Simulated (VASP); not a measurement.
Write the native input for VASP 6.6.1 that does the following.

```
Task                   : single point
Functional             : r2SCAN
Potentials or basis    : VASP PAW PBE potentials, release 64 (Si, P)
Cutoff                 : 520 eV
k mesh                 : 5 × 5 × 5
Occupations            : gaussian, width 0.1 eV
Spin                   : no spin polarisation
Further INCAR settings : ALGO = Normal; EDIFF = 1e-06
```

The structure of SiP2 lies in POSCAR:

```
SiP2                                    
1.0
    5.7404579179      0.0000000000      0.0000000000
    0.0000000000      5.7404579179      0.0000000000
    0.0000000000      0.0000000000      5.7404579179
  Si              P             
     4     8
Direct
     0.0000000000000000    0.0000000000000000    0.0000000000000000
     0.5000000000000000    0.5000000000000000    0.0000000000000000
     0.5000000000000000    0.0000000000000000    0.5000000000000000
     0.0000000000000000    0.5000000000000000    0.5000000000000000
     0.6088405510411548    0.8911594489588452    0.1088405510411548
     0.3911594489588452    0.1088405510411548    0.8911594489588452
     0.8911594489588452    0.1088405510411548    0.6088405510411548
     0.1088405510411548    0.8911594489588452    0.3911594489588452
     0.1088405510411548    0.6088405510411548    0.8911594489588452
     0.8911594489588452    0.3911594489588452    0.1088405510411548
     0.6088405510411548    0.6088405510411548    0.6088405510411548
     0.3911594489588452    0.3911594489588452    0.3911594489588452
```

The cell was built by a generator and needn't be a form met in nature.

One way to write it, as run:

INCAR

```
ALGO = Normal
EDIFF = 1E-6
ENCUT = 520
ISIF = 2
ISMEAR = 0
KPAR = 8
LASPH = T
LCHARG = F
LMIXTAU = T
LREAL = F
LWAVE = F
METAGGA = R2SCAN
NELM = 150
PREC = Accurate
SIGMA = 0.1
```

KPOINTS

```
k-points
0
Gamma
  5 5 5
```

Potentials or basis: VASP PAW PBE potentials, release 64 (Si, P).

Launch:

```console
$ cat potpaw_PBE.64/Si/POTCAR potpaw_PBE.64/P/POTCAR > POTCAR
$ mpirun -np 8 vasp_std > vasp.out
```

It gave:

| Quantity | Value |
| --- | --- |
| Pressure | -1.5 GPa |
| Largest force | 0.190 eV/Å |
| Band gap on the k mesh | none (metal or under the smearing width) |

Caveat: the PAW data sets were made with another functional, which shifts forces and pressure a little.

Wall time 2.1 min on 8 MPI ranks on AMD EPYC 7R13 Processor (Zen 3) (shared host), peak memory 0.36 GiB a rank.
